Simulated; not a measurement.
The numbers come from plane-wave PAW DFT: r2SCAN, no spin polarisation, 500 eV, 5×8×5 Γ-centred k points, fermi-dirac occupations (width 0.1 eV). Nothing was relaxed.

Computed maps in the lattice plane spanned by a (left to right, 6.20 Å, 19 points from zero) and c (bottom to top, 6.12 Å, 19 points from zero), 93° apart, at height 0.250 along b. The fields are smooth PAW ones with compensation charges, not the true ones near nuclei.

Valence density. Digits on a logarithmic scale: 0 up to 0.03 e/Å³, each further digit a factor of 1.6, 9 from 1.3 e/Å³ up:
```
5556999996432222344
4456999996432222334
4445899985433222344
4444578765443333444
4433445544444444555
4432333444444467875
5332222344445699997
5332223344445799998
5433333455555799998
5443344677766799996
5544446899987678876
7765557999997655666
9986558999998544579
9997557999997545699
9998657999986545799
9998656788865445799
9997556666554445799
9976678765443334579
6666799985433333456
```

ELF. Ten even steps from '0' (0.06) to '9' (0.80):
```
1221258631110000011
1111258521100000001
1111134311100000001
1110011111110000111
1110000111111000111
1100000111111101111
0100000001111123421
0100000001111136742
1110001111221147742
1211112233322124421
2221122466543112211
3322223677754211123
5542223689864211234
7763213678763212246
9864212466642212367
9764222344332112367
7653211233322112356
5432112112221112235
2221134321110001122
```

Question: The cell is NiAu. Which atoms lie within 0.2 Å of this plane, and where (fractions of a and c)?

Answer: Ni at (0.32, 0.92), Au at (0.47, 0.31), Au at (0.01, 0.19), Ni at (0.82, 0.55). The whole cell:
```yaml
crystal:
  lattice:
    - [6.19673, 0.00000, 0.00000]
    - [0.00000, 3.22298, 0.00000]
    - [-0.33549, 0.00000, 6.11549]
  atoms:
    - { symbol: Ni, position: [0.31800, 0.25000, 0.92110] }
    - { symbol: Ni, position: [0.68200, 0.75000, 0.07890] }
    - { symbol: Au, position: [0.47370, 0.25000, 0.30920] }
    - { symbol: Au, position: [0.52630, 0.75000, 0.69080] }
    - { symbol: Au, position: [0.00760, 0.25000, 0.18710] }
    - { symbol: Au, position: [0.99240, 0.75000, 0.81290] }
    - { symbol: Ni, position: [0.82150, 0.25000, 0.54920] }
    - { symbol: Ni, position: [0.17850, 0.75000, 0.45080] }
```

Origin: a known structure type with other elements, at an estimated volume, so it need not be a known compound. Caveats: no spin polarisation, so a magnetic state may lie lower.

Time and hardware: the run behind this (8 atoms in its input) took 3.9 min of wall time on one thread (processor not recorded). The program was a development build.
